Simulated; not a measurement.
Here is an unrelaxed guess for RbCd.

```
Rb Cd
1.0
     3.97397    0.00000    0.00000
     0.00000    3.97397    0.00000
     0.00000    0.00000    8.06062
Rb Cd
2 2
Direct
  0.00000 0.00000 0.00000
  0.00000 0.00000 0.50000
  0.50000 0.50000 0.27505
  0.50000 0.50000 0.72495
```

The calculation used an electronic-structure code, DFT PBE, scalar-relativistic, plane waves, PAW. Cutoff 420 eV; k points 4×4×2 on the computed 4-atom cell (Γ-centred); Gaussian smearing, width 0.10 eV; no spin polarisation.

Formation energies are uncorrected and refer to the elements' standard structures at the same level.

Question: What does a single point on this coarse mesh give?

Answer: The pressure is 6.6 GPa (the mean over three directions, positive in compression), the largest force is 0.36 eV/Å, and the energy is +0.21 eV/atom against the elements. The shortest distance is 3.34 Å.

Question: Is it a good guess?

Answer: A fair one: relaxing gains about 0.18 eV/atom (the start's value is from the coarse mesh, so the gain is rough) in 12 ionic steps and ends at +0.03 eV/atom on the finer mesh. The symmetry goes from P4/mmm (No. 123) to Pm-3m (No. 221), and the primitive cell from 4 to 2 atoms. The end has the caesium chloride type. The volume per atom grows by 47.8 %, from 31.8 to 47.0 Å³. The shortest distance goes from 3.34 Å (Rb–Cd) to 3.94 Å (Rb–Cd). Conventional cell: a = 4.548 Å. Rb has 8 Cd at 3.94 Å and 6 Rb at 4.55 Å; Cd is surrounded by 8 Rb at 3.94 Å and 6 Cd at 4.55 Å.

The last run used a 12×12×12 mesh for its 2-atom cell and Gaussian smearing of 0.10 eV. For metals, differences of a few meV/atom aren't resolved. The relaxation can't lower the symmetry of the start, and the grade says only how near the guess is to its own end. Symmetry constrained the relaxation, so the result can be a saddle point.

Wall times, where recorded: PBE single point (4 atoms), 4.6 s; PBE cell relaxation (3 runs, 2 to 4 atoms), 31 to 56 s each. They ran on one thread of Intel Xeon at 2.5 GHz (Skylake/Cascade Lake). Launch command: `dft run input.yaml --threads 1 --pin off --max-ram 2560MiB --backend cpu --events-out ev --progress --plain --runs-dir out`. Each time covers all that its run computed. The hosts were shared, so the times are rough. The program was a development build.
